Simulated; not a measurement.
Level of theory: DFT PBE, scalar-relativistic, plane waves, PAW. Settings: cutoff 420 eV, Γ-centred meshes spaced at most about 0.3 Å⁻¹, and about 0.25 Å⁻¹ or finer for metals (2π included), Gaussian smearing. No spin polarisation.

Each guess is relaxed in cell and atoms at zero pressure, on a coarse mesh first where it starts far from rest and then on a converged one. The steps can't lower the symmetry of the start, but it can rise. Energies are static (0 K, no zero-point motion).

Two unrelaxed guesses for Ta3WN2:

A.

```xyz
6
Lattice="3.0884 0.0000 0.0000 0.0000 3.0884 0.0000 0.0000 0.0000 11.4926" Properties=species:S:1:pos:R:3 pbc="T T T"
Ta    0.0000    0.0000    7.6399
Ta    0.0000    0.0000    3.8527
Ta    1.5442    1.5442    5.7463
W     0.0000    0.0000    0.0000
N     1.5442    1.5442    9.9772
N     1.5442    1.5442    1.5154
```

B.

```xyz
6
Lattice="5.5517 0.0000 0.0000 -2.7759 4.8079 0.0000 0.0000 0.0000 3.1183" Properties=species:S:1:pos:R:3 pbc="T T T"
Ta    2.7758    0.0000    1.5592
Ta    1.3879    2.4040    1.5592
Ta   -1.3879    2.4040    1.5592
W     0.0000    0.0000    0.0000
N     0.0000    3.2053    0.0000
N     2.7759    1.6026    0.0000
```

Question: Do they relax into the same structure? If not, which is lower?

Answer: No. B ends lower, by 0.36 eV/atom. A: P4/mmm at 18.3 Å³/atom → P4/mmm at 13.0 Å³/atom; B: P6/mmm at 13.9 Å³/atom → P6/mmm at 13.6 Å³/atom. Counting N atoms around Ta and W (those within 1.25 times the shortest such distance or 1.15 times the sum of covalent radii, 1.27 where that leaves under three; a plus sign parts nearer from farther groups; the shortest distance is added where it exceeds 1.18 times the sum of covalent radii; a slash parts the counts of unlike sites), the end of A has Ta 4/2+8 from 3.9 Å, W 8 and the end of B has Ta 4, W 6 from 3.4 Å. End of A. Conventional cell: a = 2.737 Å, c = 10.419 Å. Ta on a site of symmetry 4mm is surrounded by 4 N at 2.47 Å, 4 Ta at 2.74 Å, 1 W at 2.81 Å and 4 Ta at 3.09 Å; W is surrounded by 8 N at 2.31 Å, 4 W at 2.74 Å and 2 Ta at 2.81 Å; N has 4 W at 2.31 Å, 4 Ta at 2.47 Å, 1 N at 2.53 Å and 4 N at 2.74 Å; 1 more site not described. End of B. Conventional cell: a = 5.817 Å, c = 2.794 Å. Ta is surrounded by 4 N at 2.18 Å, 6 Ta at 2.79–2.91 Å and 4 W at 3.23 Å; around W lie 2 W at 2.79 Å and 12 Ta at 3.23 Å; around N lie 6 Ta at 2.18 Å.

Ends held by symmetry can be saddle points. These runs have no spin–orbit coupling, which can matter for Ta and W.
